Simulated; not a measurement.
# BaMn2P2: the cost of one run

Program: an electronic-structure code, driven from Python. Level of theory: DFT PBEsol, plane waves, PAW. These are calculated values, not measurements.

### 1 Starting point

The structure is tetragonal, space group I4/mmm (No. 139). Conventional cell: a = 4.037 Å, b = 4.037 Å, c = 13.061 Å, α = 90.00°, β = 90.00°, γ = 90.00°. Ba (site symmetry 4/mmm) has 8 P at 3.41 Å and 8 Mn at 3.84 Å as nearest neighbours. Mn (site symmetry -4m2) is surrounded by 4 P at 2.46 Å. P (site symmetry 4mm) is surrounded by 4 Mn at 2.46 Å and 4 Ba at 3.41 Å.

The script holds or builds the structure itself.

### 2 Script

The input, bands_bamn2p2.py:

```python
# -*- coding: utf-8 -*-
"""Bands of BaMn2P2 along a path through the zone."""

from dataclasses import dataclass
import warnings

import dft as az
import matplotlib.pyplot as plt
import numpy as np


@dataclass
class RunConfig:
    functional: str = "pbesol"
    mesh: tuple[int, ...] = (10, 10, 10)
    extra_bands: int = 10


opts = RunConfig()


def main():
    cell = (
        az.Lattice.of([-2.0185, 2.0185, 6.5305], [2.0185, -2.0185, 6.5305], [2.0185, 2.0185, -6.5305])
        .atom("Ba", [0.0, 0.0, 0.0])
        .atom("Mn", [0.75, 0.25, 0.5])
        .atom("Mn", [0.25, 0.75, 0.5])
        .atom("P", [0.357, 0.357, 0.0])
        .atom("P", [0.643, 0.643, 0.0])
        .moments(Mn=5.2)
    )

    # high-symmetry points in fractions of the reciprocal vectors
    path = [
        ("G", (0.0, 0.0, 0.0)),
        ("X", (0.0, 0.0, 0.5)),
        ("P", (0.25, 0.25, 0.25)),
        ("N", (0.0, 0.5, 0.0)),
        ("G", (0.0, 0.0, 0.0)),
        ("M", (0.5, 0.5, -0.5)),
    ]
    calculation = (
        cell.calculation()
        .functional(opts.functional)
        .basis(21 * az.Ha)
        .kpoints(*opts.mesh)
        .occupations(az.OccupationsMethod.FERMI_DIRAC, width=150 * az.meV)
        .spin("collinear")
        .band_structure([point for _, point in path], intervals=8)
        .scf(extra_bands=opts.extra_bands)
    )
    with warnings.catch_warnings(record=True) as caught:
        warnings.simplefilter("always")
        result = calculation.run(threads=1)
    print("warnings raised:", sorted(w.category.__name__ for w in caught) or "none")
    rep = result.report

    for key in ("converged", "n_iterations", "n_electrons", "n_kpoints", "n_pw", "n_symmetry_ops", "free_energy_ev", "fermi_energy_ev"):
        print(f"{key:18s} {rep[key]}")

    bands = result.band_structure()
    fermi = bands.fermi_energy_ev
    print(f"zero of the bands: {fermi:.3f} eV, the Fermi level found on the SCF mesh")
    reciprocal = 2 * np.pi * np.linalg.inv(result.lattice.cell_ang).T
    steps = np.linalg.norm(np.diff(bands.kpoints_frac @ reciprocal, axis=0), axis=1)
    distance = np.concatenate([[0], np.cumsum(steps)])
    fig, ax = plt.subplots(figsize=(5, 4))
    for channel, colour in zip(bands.channels, ("C0", "C3")):
        ax.plot(distance, channel.eigenvalues_ev - fermi, colour, lw=1)
    ax.set_xticks(distance[::8], [label for label, _ in path])
    ax.set(ylim=(-6, 6), ylabel="E - E_F (eV)", xlim=(0, distance[-1]))
    ax.grid(axis="x")
    fig.savefig("bands.png", dpi=100)
    first = bands.channels[0].eigenvalues_ev - fermi
    near = np.argsort(np.abs(first.mean(axis=0)))[:4]
    for band in sorted(near):
        print(f"band {band + 1}: {first[:, band].min():.3f} to {first[:, band].max():.3f} eV")


if __name__ == "__main__":
    main()
```

### 3 The run

Command:

```
$ python bands_bamn2p2.py
```

What time and memory should one allow on 1 thread of Arm Neoverse V1, shared host?

About 2.5 min, with a peak of 1.1 GiB.
